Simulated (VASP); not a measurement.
# Sb2Se3 (P-4m2) in VASP: a series of runs

The runs below take Sb2Se3 through relaxation of cell and atoms, with PBE.

Everything below comes from runs of VASP 6.6.1. Logs are shortened: lines on timing, memory, paths and dates and some standing lists are left out, and cuts for length are marked.

## Step 1: The crystal as given

The structure is tetragonal, space group P-4m2 (No. 115). The conventional cell has a = 4.068 Å, b = 4.068 Å, c = 7.539 Å, α = 90.00°, β = 90.00°, γ = 90.00°. Around Sb (site symmetry 2mm) lie 7 Se at 2.80 to 3.00 Å. Around Se (site symmetry -4m2) lie 4 Sb at 2.80 Å. Se (site symmetry 2mm) is surrounded by 5 Sb at 2.83 to 3.00 Å.

The cell was built by a generator and needn't be a form met in nature.

## Step 2: Relaxation of cell and atoms, PBE

Contents of INCAR:

```
ALGO = Fast
EDIFF = 1E-4
EDIFFG = -0.08
ENCUT = 520
GGA = PE
IBRION = 2
ISIF = 3
ISMEAR = 0
KPAR = 2
LASPH = True
LCHARG = False
LREAL = False
LWAVE = False
NELM = 60
NSW = 24
PREC = Normal
SIGMA = 0.15
```

Contents of KPOINTS:

```
k-points
0
Gamma
  4 4 2
```

Contents of POSCAR:

```
Sb2Se3
1.0
    4.0682663400      0.0000000000      0.0000000000
    0.0000000000      4.0682663400      0.0000000000
    0.0000000000      0.0000000000      7.5387800100
Sb Se
2 3
Direct
    0.5000000000      0.0000000000      0.2560060200
    0.0000000000      0.5000000000      0.7439939800
    0.0000000000      0.0000000000      0.0000000000
    0.5000000000      0.0000000000      0.6316150300
    0.0000000000      0.5000000000      0.3683849700
```

Potentials or basis: VASP PAW PBE potentials, release 64 (Sb, Se).

Launch:

```console
$ cat potpaw_PBE.64/Sb/POTCAR potpaw_PBE.64/Se/POTCAR > POTCAR
$ mpirun -np 2 vasp_std > vasp.out
```

OUTCAR:

```text
EDIFF = 1E-4
   EDIFFG = -0.08
   ENCUT = 520
   GGA = PE
   IBRION = 2
   ISIF = 3
   ISMEAR = 0
   LASPH = True
   LREAL = False
   NELM = 60
   NSW = 24
   PREC = Normal

 ion  position               nearest neighbor table
   1  0.500  0.000  0.256-   3 2.80   3 2.80   4 2.83   5 3.00   5 3.00   5 3.00   5 3.00
   2  0.000  0.500  0.744-   3 2.80   3 2.80   5 2.83   4 3.00   4 3.00   4 3.00   4 3.00
   3  0.000  0.000  0.000-   1 2.80   2 2.80   2 2.80   1 2.80
   4  0.500  0.000  0.632-   1 2.83   2 3.00   2 3.00   2 3.00   2 3.00
   5  0.000  0.500  0.368-   2 2.83   1 3.00   1 3.00   1 3.00   1 3.00

  LATTYP: Found a simple tetragonal cell.
 ALAT       =     4.0682663400
 C/A-ratio  =     1.8530694355

  Lattice vectors:

 A1 = (   4.0682663400,   0.0000000000,   0.0000000000)
 A2 = (   0.0000000000,   4.0682663400,   0.0000000000)
 A3 = (   0.0000000000,   0.0000000000,   7.5387800100)

Analysis of symmetry for initial positions (statically):
=====================================================================
 Subroutine PRICEL returns:
 Original cell was already a primitive cell.

 Routine SETGRP: Setting up the symmetry group for a
 simple tetragonal supercell.

 Subroutine GETGRP returns: Found  8 space group operations
 (whereof  8 operations were pure point group operations)
 out of a pool of 16 trial point group operations.

The static configuration has the point symmetry D_2d.

Analysis of symmetry for dynamics (positions and initial velocities):
=====================================================================
 Subroutine PRICEL returns:
 Original cell was already a primitive cell.

 Routine SETGRP: Setting up the symmetry group for a
 simple tetragonal supercell.

 Subroutine GETGRP returns: Found  8 space group operations
 (whereof  8 operations were pure point group operations)
 out of a pool of 16 trial point group operations.

The dynamic configuration has the point symmetry D_2d.

 Subroutine INISYM returns: Found  8 space group operations
 (whereof  8 operations are pure point group operations),
 and found     1 'primitive' translations

----------------------------------------------------------------------------------------

                                     Primitive cell

  volume of cell :     124.7728

  direct lattice vectors                    reciprocal lattice vectors
     4.068266340  0.000000000  0.000000000     0.245804949  0.000000000  0.000000000
     0.000000000  4.068266340  0.000000000     0.000000000  0.245804949  0.000000000
     0.000000000  0.000000000  7.538780010     0.000000000  0.000000000  0.132647457

  length of vectors
     4.068266340  4.068266340  7.538780010     0.245804949  0.245804949  0.132647457

  position of ions in fractional coordinates (direct lattice)
     0.500000000  0.000000000  0.256006020
     0.000000000  0.500000000  0.743993980
     0.000000000  0.000000000  0.000000000
     0.500000000  0.000000000  0.631615030
     0.000000000  0.500000000  0.368384970

  ion indices of the primitive-cell ions
   primitive index   ion index
                 1           1
                 2           2
                 3           3
                 4           4
                 5           5

----------------------------------------------------------------------------------------

 KPOINTS: k-points

Automatic generation of k-mesh.
 Grid dimensions read from file:
 generate k-points for:    4    4    2

 Generating k-lattice:

  Cartesian coordinates                     Fractional coordinates (reciprocal lattice)
     0.061451237  0.000000000  0.000000000     0.250000000  0.000000000  0.000000000
     0.000000000  0.061451237  0.000000000     0.000000000  0.250000000  0.000000000
     0.000000000  0.000000000  0.066323729     0.000000000  0.000000000  0.500000000

  Length of vectors
     0.061451237  0.061451237  0.066323729

  Shift w.r.t. Gamma in fractional coordinates (k-lattice)
     0.000000000  0.000000000  0.000000000

 Subroutine IBZKPT returns following result:
 ===========================================

 Found     12 irreducible k-points:

 Following reciprocal coordinates:
            Coordinates               Weight
  0.000000  0.000000  0.000000      1.000000
  0.250000  0.000000  0.000000      4.000000
  0.500000  0.000000  0.000000      2.000000
  0.250000  0.250000  0.000000      4.000000
  0.500000  0.250000  0.000000      4.000000
  0.500000  0.500000  0.000000      1.000000
  0.000000  0.000000  0.500000      1.000000
  0.250000  0.000000  0.500000      4.000000
  0.500000  0.000000  0.500000      2.000000
  0.250000  0.250000  0.500000      4.000000
  0.500000  0.250000  0.500000      4.000000
  0.500000  0.500000  0.500000      1.000000
   k-points           NKPTS =     12   k-points in BZ     NKDIM =     12   number of bands    NBANDS=     18
   number of dos      NEDOS =    301   number of ions     NIONS =      5
   total plane-waves  NPLWV =  24192
   dimension x,y,z NGX =    24 NGY =   24 NGZ =   42
   dimension x,y,z NGXF=    48 NGYF=   48 NGZF=   84
   ions per type =               2   3
   NGX,Y,Z   is equivalent  to a cutoff of   9.81,  9.81,  9.26 a.u.
   NGXF,Y,Z  is equivalent  to a cutoff of  19.61, 19.61, 18.52 a.u.
 SYSTEM =  unknown system
   PREC   = normal    normal or accurate (medium, high low for compatibility)
   ISTART =      0    job   : 0-new  1-cont  2-samecut
   ICHARG =      2    charge: 1-file 2-atom 10-const
   ISPIN  =      1    spin polarized calculation?
   LNONCOLLINEAR =      F non collinear calculations
   LSORBIT =      F    spin-orbit coupling
   LASPH  =      T    aspherical Exc in radial PAW
   ENCUT  =  520.0 eV  38.22 Ry    6.18 a.u.   7.56  7.56 14.02*2*pi/ulx,y,z
   NELM   =     60;   NELMIN=  2; NELMDL= -5     # of ELM steps
   EDIFF  = 0.1E-03   stopping-criterion for ELM
   LREAL  =      F    real-space projection
   EDIFFG = -.8E-01   stopping-criterion for IOM
   NSW    =     24    number of steps for IOM
   IBRION =      2    ionic relax: 0-MD 1-quasi-New 2-CG
   NFREE  =      1    steps in history (QN), initial steepest desc. (CG)
   ISIF   =      3    stress and relaxation
   ISYM   =      2    0-nonsym 1-usesym 2-fastsym
   POTIM  = 0.5000    time-step for ionic-motion
   TEBEG  =    0.0;   TEEND  =   0.0 temperature during run
   PSTRESS=    0.0 pullay stress
   NELECT =      28.0000    total number of electrons
   NUPDOWN=      -1.0000    fix difference up-down
   EMIN   =  10.00;   EMAX   =-10.00  energy-range for DOS
   EFERMI =   0.00;   METHOD = LEGACY
   ISMEAR =     0;   SIGMA  =   0.15  broadening in eV -4-tet -1-fermi 0-gaus
   EFERMI_NEDOS =   21; number of points for ismear=-14 and -15
   IALGO  =     68    algorithm
   IMIX   =      4    mixing-type and parameters
     AMIX     =   0.40;   BMIX     =  1.00
     AMIX_MAG =   1.60;   BMIX_MAG =  1.00
  volume/ion in A,a.u.               =      24.95       168.40
  Fermi-wavevector in a.u.,A,eV,Ry     =   0.994842  1.879979 13.465838  0.989711
  Thomas-Fermi vector in A             =   2.126821
   LORBIT       =      0    0 simple, 1 ext, 2 COOP (PROOUT), +10 PAW based schemes
   GGA     = PE    functional components
   LHFCALC =     F    Hartree Fock is set to
   AEXX    =    0.0000 exact exchange contribution
   IVDW    =     0    specifies the selected vdW correction
   LEPSILON=     F    determine dielectric tensor
   LRPA    =     F    only Hartree local field effects (RPA)
 conjugate gradient relaxation of ions
 non-spin polarized calculation
 RMM-DIIS sequential band-by-band and
 Gauss-broadening in eV      SIGMA  =   0.15
  energy-cutoff  :      520.00
  volume of cell :      124.77
 maximum number of plane-waves:      3378
   NGX = 15   NGY = 15   NGZ = 29

--------------------------------------- Ionic step        1  -------------------------------------------

 number of electron      28.0000020 magnetization

 Free energy of the ion-electron system (eV)
  ---------------------------------------------------
  ext. energy  EPLUGINS =         0.00000000
  ---------------------------------------------------
  free energy    TOTEN  =       -18.78839709 eV

  energy without entropy =      -18.76334756  energy(sigma->0) =      -18.77587232

------------------------ aborting loop because EDIFF is reached ----------------------------------------

  FORCE on cell =-STRESS in cart. coord.  units (eV):
  Direction    XX          YY          ZZ          XY          YZ          ZX
  --------------------------------------------------------------------------------------
  -------------------------------------------------------------------------------------
  Total        1.5712857      1.5712857      9.7822136      0.0000000      0.0000000      0.0000000
  in kB       20.1765035     20.1765035    125.6110650      0.0000000      0.0000000      0.0000000
  external PRESSURE =      55.3213573 kB  Pullay stress =       0.0000000 kB
[... 65 lines left out ...]
--------------------------------------- Ionic step        3  -------------------------------------------

 number of electron      28.0000014 magnetization

 E-fermi :   4.8628     XC(G=0):  -9.3564

 val. band max:        4.7086913366   @ k =   0.2500   0.2500   0.0000
 cond. band min:       5.0193497398   @ k =   0.2500   0.2500   0.5000
 fundamental gap:      0.3106584033
 Fermi energy:         4.8628268730

 k-point     1 :       0.0000    0.0000    0.0000
  band No.  band energies     occupation
      1      -9.2414      2.00000
      2      -7.8691      2.00000
      3      -7.6603      2.00000
      4      -4.0926      2.00000
      5      -2.2628      2.00000
      6       1.2099      2.00000
[... 273 lines left out ...]
  FREE ENERGIE OF THE ION-ELECTRON SYSTEM (eV)
  ---------------------------------------------------
  free  energy   TOTEN  =       -19.1655811142 eV

  energy  without entropy=      -19.1579072332  energy(sigma->0) =      -19.16174417

[... ionic steps 4 to 7 ...]

--------------------------------------- Ionic step        8  -------------------------------------------

 number of electron      27.9999993 magnetization

------------------------ aborting loop because EDIFF is reached ----------------------------------------
[... 73 lines left out ...]
--------------------------------------- Ionic step       10  -------------------------------------------

 number of electron      27.9999983 magnetization

 Free energy of the ion-electron system (eV)
  ---------------------------------------------------
  ext. energy  EPLUGINS =         0.00000000
  ---------------------------------------------------
  free energy    TOTEN  =       -19.27559969 eV

  energy without entropy =      -19.27361084  energy(sigma->0) =      -19.27460527

 E-fermi :   5.0917     XC(G=0):  -9.4949

 val. band max:        4.8645768315   @ k =   0.2500   0.2500   0.0000
 cond. band min:       5.2507912193   @ k =   0.0000   0.0000   0.5000
 fundamental gap:      0.3862143878
 Fermi energy:         5.0916547819

 k-point     1 :       0.0000    0.0000    0.0000
  band No.  band energies     occupation
      1      -9.1399      2.00000
      2      -8.0018      2.00000
      3      -7.5158      2.00000
      4      -3.5300      2.00000
      5      -1.9761      2.00000
      6       1.6234      2.00000
[... 273 lines left out ...]
  FREE ENERGIE OF THE ION-ELECTRON SYSTEM (eV)
  ---------------------------------------------------
  free  energy   TOTEN  =       -19.2755996873 eV

  energy  without entropy=      -19.2736108432  energy(sigma->0) =      -19.27460527

 reached required accuracy - stopping structural energy minimisation
```

Run time: 51 s. Hardware: 2 MPI ranks of Intel Xeon Platinum 8488C (Sapphire Rapids), shared host; peak memory 0.17 GiB.

Results:

* Free energy: -19.2756 eV
* Relaxed volume: 26.67 Å³/atom
* Relaxed cell: a = 3.969 Å, b = 3.969 Å, c = 8.463 Å, α = 90.00°, β = 90.00°, γ = 90.00°
* Space group after relaxing (to 0.05 Å): P-4m2 (No. 115)
* Energy gained by relaxing: 97.4 meV/atom
* Ionic steps: 10
* Pressure after relaxing: -0.2 GPa
* Largest force after relaxing: 0.040 eV/Å
* Band gap on the k mesh: 0.39 eV, indirect (least direct gap 0.70 eV)

Forces on the atoms (eV/Å):
```
Sb   0.000  0.000 -0.040
Sb   0.000  0.000  0.040
Se   0.000  0.000  0.000
Se   0.000  0.000  0.035
Se   0.000  0.000 -0.035
```

Stress tensor (GPa, compression positive):
```
-0.10  0.00  0.00
 0.00 -0.10  0.00
 0.00  0.00 -0.31
```

Step by step:
```csv
step,energy change (eV),largest force (eV/Å),pressure (GPa),volume (Å³)
1,0.0000,0.5217,5.53,124.77
2,-0.3586,0.0612,-2.99,140.72
3,-0.3772,0.1504,-1.80,137.43
4,-0.4689,0.1068,-0.47,133.87
5,-0.4758,0.2164,0.20,132.47
6,-0.4759,0.2045,0.17,132.62
7,-0.4759,0.1960,0.17,132.72
8,-0.4801,0.1687,-0.04,133.07
9,-0.4850,0.0793,-0.47,134.08
10,-0.4872,0.0395,-0.17,133.35
```

Final structure:
```
CELL_PARAMETERS angstrom
3.96945 0.00000 0.00000
0.00000 3.96945 0.00000
0.00000 0.00000 8.46297
ATOMIC_POSITIONS crystal
Sb 0.50000 0.00000 0.25456
Sb 0.00000 0.50000 0.74544
Se 0.00000 0.00000 0.00000
Se 0.50000 0.00000 0.63543
Se 0.00000 0.50000 0.36457
```

Caveat: spin-orbit coupling is left out, which moves the levels of the heavy elements; the relaxation stopped at a loose force limit of 0.08 eV/Å, so its end isn't a converged minimum. A k mesh can miss the band edges.

## Step 3: Relaxation of cell and atoms, PBE

This run uses another cell than the first one, of 28.73 Å³/atom, 1.151 times its volume.

INCAR is that of step 2.

Contents of KPOINTS:

```
k-points
0
Gamma
  3 3 3
```

Contents of POSCAR:

```
Sb2Se3
1.0
    5.2372187600      0.0000000000      0.0000000000
    0.0000000000      5.2372187600      0.0000000000
    0.0000000000      0.0000000000      5.2372187600
Sb Se
2 3
Direct
    0.5000000000      0.5000000000      0.5000000000
    0.0000000000      0.0000000000      0.0000000000
    0.5000000000      0.0000000000      0.0000000000
    0.0000000000      0.5000000000      0.0000000000
    0.0000000000      0.0000000000      0.5000000000
```

Potentials or basis: VASP PAW PBE potentials, release 64 (Sb, Se).

Launch:

```console
$ cat potpaw_PBE.64/Sb/POTCAR potpaw_PBE.64/Se/POTCAR > POTCAR
$ mpirun -np 2 vasp_std > vasp.out
```

It took 22 s on 2 MPI ranks of Intel Xeon Platinum 8488C (Sapphire Rapids), shared host; peak memory 0.16 GiB.

Results (log left out):

- Free energy: -16.6850 eV
- Relaxed volume: 29.87 Å³/atom
- Relaxed cell: a = 5.305 Å, b = 5.305 Å, c = 5.305 Å, α = 90.00°, β = 90.00°, γ = 90.00°
- Space group after relaxing (to 0.05 Å): Pm-3m (No. 221)
- Energy gained by relaxing: 6.7 meV/atom
- Ionic steps: 3
- Pressure after relaxing: 0.0 GPa
- Band gap on the k mesh: none (metal or under the smearing width)

The path:
```
step  energy change (eV)  largest force (eV/Å)  pressure (GPa)  volume (Å³)
   1              0.0000                0.0000            1.99       143.65
   2             -0.0306                0.0000           -0.55       151.20
   3             -0.0336                0.0000            0.02       149.33
```

Final structure:
```yaml
crystal:
  lattice:
    - [5.30533, 0.00000, 0.00000]
    - [0.00000, 5.30533, 0.00000]
    - [0.00000, 0.00000, 5.30533]
  atoms:
    - { symbol: Sb, position: [0.50000, 0.50000, 0.50000] }
    - { symbol: Sb, position: [0.00000, 0.00000, 0.00000] }
    - { symbol: Se, position: [0.50000, 0.00000, 0.00000] }
    - { symbol: Se, position: [0.00000, 0.50000, 0.00000] }
    - { symbol: Se, position: [0.00000, 0.00000, 0.50000] }
```

Levels at points of the mesh, in eV from the Fermi level:
```csv
k point,band 12,band 13,band 14,band 15,band 16,band 17
"(0.00, 0.00, 0.00)",-0.83,-0.83,-0.83,1.45,1.45,1.45
```

Caveat: the k mesh is coarse (spacing up to 0.40 Å⁻¹), so the values aren't converged; the relaxation stopped at a loose force limit of 0.08 eV/Å, so its end isn't a converged minimum.
